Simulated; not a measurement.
**LuBi₂BrO₄ single point**

Input file of the program:

```yaml
crystal:
  lattice:
    - [3.822184, 0.0, 0.0]
    - [0.0, 3.822184, 0.0]
    - [0.0, 0.0, 8.853646]
  atoms:
    - { symbol: Br, position: [0.0, 0.0, 0.5] }
    - { symbol: Lu, position: [0.0, 0.0, 0.0] }
    - { symbol: O, position: [0.5, 0.0, 0.848] }
    - { symbol: O, position: [0.0, 0.5, 0.848] }
    - { symbol: O, position: [0.5, 0.0, 0.152] }
    - { symbol: O, position: [0.0, 0.5, 0.152] }
    - { symbol: Bi, position: [0.5, 0.5, 0.7193] }
    - { symbol: Bi, position: [0.5, 0.5, 0.2807] }
  symmetry: { tolerance: 0.0003 }
kpoints:
  mp_grid: { grid: [7, 7, 3], shift: [0, 0, 0] }
  band_path:
    path:
      - [0.0, 0.0, 0.0]
      - [0.0, 0.5, 0.0]
      - [0.5, 0.5, 0.0]
      - [0.0, 0.0, 0.0]
      - [0.0, 0.0, 0.5]
      - [0.0, 0.5, 0.5]
      - [0.5, 0.5, 0.5]
      - [0.0, 0.0, 0.5]
      - [0.0, 0.5, 0.0]
      - [0.0, 0.5, 0.5]
      - [0.5, 0.5, 0.0]
    npoints: 6
magnetization:
  spin_polarized: false
scf:
  occupations: { method: fermi_dirac, width: 0.0103 }
  lower_state_search: "off"
  max_iter: 200
hamiltonian:
  pseudopotentials: { kind: paw }
  xc: pbe
basis:
  ecutwfc: 420
  fft_grid_basis: typed
output:
  forces: true
  stress: true
  eigenvalues: true
  bader: true
  populations: true
  elf: true
  write_potential: true
  volumetric_format: npy
  dos:
    e_range: [-12, 8]
    de: 0.05
    projected: { site_lists: { Bi: [Bi], Br: [Br], Lu: [Lu], O: [O] } }
checkpoint:
  read: saved_state
```

The saved state is an earlier solution for the same cell, perhaps on another mesh. 

Output (shortened):

```
Free energy (F): -44583.8857 eV
Harris-Foulkes:  -44583.8857 eV  (|F-HF|=3.49e-9)
Internal energy: -44583.8857 eV  (E = F + TS)
E sigma→0 (E₀):  -44583.8857 eV
Fermi energy:    11.1974 eV
--- Per-component energies (eV) ---
  E_band       = -92.5651
  E_kinetic    = 1862.1491
  E_local      = -14143.8044  (includes V_loc(G=0)·N_el)
  E_nonlocal   = 1969.4214
  E_hartree    = 5814.6193
  E_xc         = -1085.2475
  E_vxc        = -1033.2816  (∫ρ·V_xc dr)
  E_paw        = -31581.2623  (= ΣΔE_a)
  E_vpaw       = -376.2996  (= ΣTr[D̂ρ^β])
  E_aug_tail   = 0.0091  (compensation charges beyond the density's cutoff)
  E_ewald      = -7419.7704
  E_smearing   =  0.0000  (= −TS)
--- Forces (eV/Å), atoms counted from 1 ---
  atom   1  Br     0.0000     0.0000     0.0000
  atom   2  Lu     0.0000     0.0000     0.0000
  atom   3  O      0.0000     0.0000     0.0375
  atom   4  O      0.0000     0.0000     0.0375
  atom   5  O      0.0000     0.0000    -0.0375
  atom   6  O      0.0000     0.0000    -0.0375
  atom   7  Bi     0.0000     0.0000     0.1859
  atom   8  Bi     0.0000     0.0000    -0.1859
--- Stress (GPa, compression-positive) ---
        6.5094       0.0000       0.0000
        0.0000       6.5094       0.0000
        0.0000       0.0000       5.4288
  P = ⅓ Tr σ = 6.1492 GPa (61.492 kbar)
--- Bader charges: 8 sites ---
  site symbol  charge [e]  shift [e]
     0     Br     -0.6773     0.0000
     1     Lu      2.2044     0.0008
     2      O     -1.2614     0.0001
     3      O     -1.2614     0.0001
     4      O     -1.2614     0.0001
     5      O     -1.2614     0.0001
     6     Bi      1.7592     0.0002
     7     Bi      1.7592     0.0002
```

Origin: a known structure type with other elements, at an estimated volume, so it need not be a known compound.

Timing: the run behind this (8 atoms in its input) took 54 s on one thread (processor not recorded). The program was a development build.
